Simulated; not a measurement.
## What a trial cell of TeO₃ relaxes into

Level of theory: DFT PBE, scalar-relativistic, plane waves, PAW. Cutoff 420 eV, Γ-centred k mesh, Gaussian smearing, no spin polarisation in the final step.

TeO₃ was placed on the ReO3 structure type (Pm-3m, No. 221), with Te in place of Re, at a guessed volume.

```
CELL_PARAMETERS angstrom
3.96798 0.00000 0.00000
0.00000 3.96798 0.00000
0.00000 0.00000 3.96798
ATOMIC_POSITIONS crystal
Te 0.00000 0.00000 0.00000
O 0.50000 0.00000 0.00000
O 0.00000 0.50000 0.00000
O 0.00000 0.00000 0.50000
```

Cell and atoms relax at zero pressure; the relaxation can't lower the symmetry of the start. After a coarse first stage the cell is made exact in the group found at 0.06 Å.

The zero of energy is the elements' standard structures at the same level (O₂ as a molecule); no fitted shifts are applied.

**Question.** Which crystal results?

**Answer.** It keeps Pm-3m (No. 221). The result has the ReO3 structure. Conventional cell: a = 3.844 Å. Te has 6 O at 1.92 Å; O is coordinated by 2 Te at 1.92 Å.

```xyz
4
Lattice="3.8442 0.0000 0.0000 0.0000 3.8442 0.0000 0.0000 0.0000 3.8442" Properties=species:S:1:pos:R:3 pbc="T T T"
Te    0.0000    0.0000    0.0000
O     1.9221    0.0000    0.0000
O     0.0000    1.9221    0.0000
O     0.0000    0.0000    1.9221
```

**Question.** What are its volume, energy, density and gap?

**Answer.** The volume per atom is 14.20 Å³, the density is 5.13 g/cm³ and the energy over the elements is -0.57 eV/atom. The gap on the 12×12×12 mesh is 0 eV (a metal).

The final run used a 12×12×12 mesh on its 4-atom cell and 0.10 eV smearing. For metals, differences of a few meV/atom aren't resolved. Spin–orbit coupling is left out. Symmetry constrained the relaxation, so the result can be a saddle point.

Cost: 3 runs of about 0.86 core-minutes in all, on Arm Neoverse N1 (shared hosts).